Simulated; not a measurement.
Elements on the sites of an ideal zinc blende lattice, at a guessed lattice constant:

```yaml
crystal:
  lattice:
    - [2.99067, 2.99067, 5.98135]
    - [-2.99067, -2.99067, 5.98135]
    - [8.97202, -5.98135, 2.99067]
  atoms:
    - { symbol: Al, position: [0.50000, 0.50000, 0.00000] }
    - { symbol: Al, position: [0.90000, 0.50000, 0.20000] }
    - { symbol: Se, position: [0.57500, 0.87500, 0.60000] }
    - { symbol: Se, position: [0.47500, 0.37500, 0.80000] }
    - { symbol: Se, position: [0.97500, 0.87500, 0.80000] }
    - { symbol: Se, position: [0.37500, 0.87500, 0.00000] }
    - { symbol: Se, position: [0.77500, 0.87500, 0.20000] }
    - { symbol: Se, position: [0.67500, 0.37500, 0.40000] }
    - { symbol: Se, position: [0.17500, 0.87500, 0.40000] }
    - { symbol: Se, position: [0.07500, 0.37500, 0.60000] }
    - { symbol: Se, position: [0.87500, 0.37500, 0.00000] }
    - { symbol: Se, position: [0.27500, 0.37500, 0.20000] }
    - { symbol: Ag, position: [0.20000, 0.00000, 0.60000] }
    - { symbol: Ag, position: [0.00000, 0.00000, 0.00000] }
    - { symbol: Ag, position: [0.40000, 0.00000, 0.20000] }
    - { symbol: Ag, position: [0.30000, 0.50000, 0.40000] }
    - { symbol: Ag, position: [0.80000, 0.00000, 0.40000] }
    - { symbol: Ag, position: [0.70000, 0.50000, 0.60000] }
    - { symbol: Sn, position: [0.10000, 0.50000, 0.80000] }
    - { symbol: Sn, position: [0.60000, 0.00000, 0.80000] }
```

Cell and atoms were relaxed without symmetry on coarser meshes and computed once more. The calculation used DFT PBE, scalar-relativistic, plane waves, PAW.

Cutoff 420 eV; k points 5×5×3 on the computed 20-atom cell (Γ-centred); Gaussian smearing, width 0.10 eV; no spin polarisation.

The relaxation ran on 2×2×2 (shifted) and then 3×3×2 k points with a smearing of 0.1 eV, from sites shaken by 0.02 Å.

**Question.** What does the relaxation give?

**Answer.** A volume of 27.63 Å³/atom and no gap on the mesh. It lies 0.31 eV/atom below the elements' standard states (static lattices, no corrections for gases). The atoms leave their sites by 0.36 Å (root mean square) and 0.97 Å at most, and the cell stretches by up to 5.9 % at fixed volume, so the lattice hasn't survived.

```yaml
crystal:
  lattice:
    - [3.02297, 3.16621, 5.75137]
    - [-2.99051, -3.01010, 5.65714]
    - [9.36087, -6.46808, 2.79782]
  atoms:
    - { symbol: Al, position: [0.47580, 0.48757, 0.01859] }
    - { symbol: Al, position: [0.88083, 0.50539, 0.20802] }
    - { symbol: Se, position: [0.53257, 0.89493, 0.61397] }
    - { symbol: Se, position: [0.49217, 0.37154, 0.82259] }
    - { symbol: Se, position: [0.97834, 0.89425, 0.79528] }
    - { symbol: Se, position: [0.37227, 0.84806, 0.00113] }
    - { symbol: Se, position: [0.77757, 0.85434, 0.21233] }
    - { symbol: Se, position: [0.71334, 0.37130, 0.38874] }
    - { symbol: Se, position: [0.17466, 0.87261, 0.39688] }
    - { symbol: Se, position: [0.12951, 0.40460, 0.57842] }
    - { symbol: Se, position: [0.81674, 0.37193, 0.03718] }
    - { symbol: Se, position: [0.24821, 0.37536, 0.18609] }
    - { symbol: Ag, position: [0.16046, 0.03211, 0.58427] }
    - { symbol: Ag, position: [0.97573, 0.96931, 0.01218] }
    - { symbol: Ag, position: [0.40296, 0.97669, 0.20432] }
    - { symbol: Ag, position: [0.35325, 0.50654, 0.36515] }
    - { symbol: Ag, position: [0.79664, 0.97918, 0.41649] }
    - { symbol: Ag, position: [0.78726, 0.56722, 0.54310] }
    - { symbol: Sn, position: [0.08021, 0.48416, 0.80270] }
    - { symbol: Sn, position: [0.59711, 0.97847, 0.80592] }
```

Cost: 2 runs of about 7.1 core-minutes in all (earlier runs that led there not counted), on AMD EPYC 9R45 (Zen 5) (shared hosts).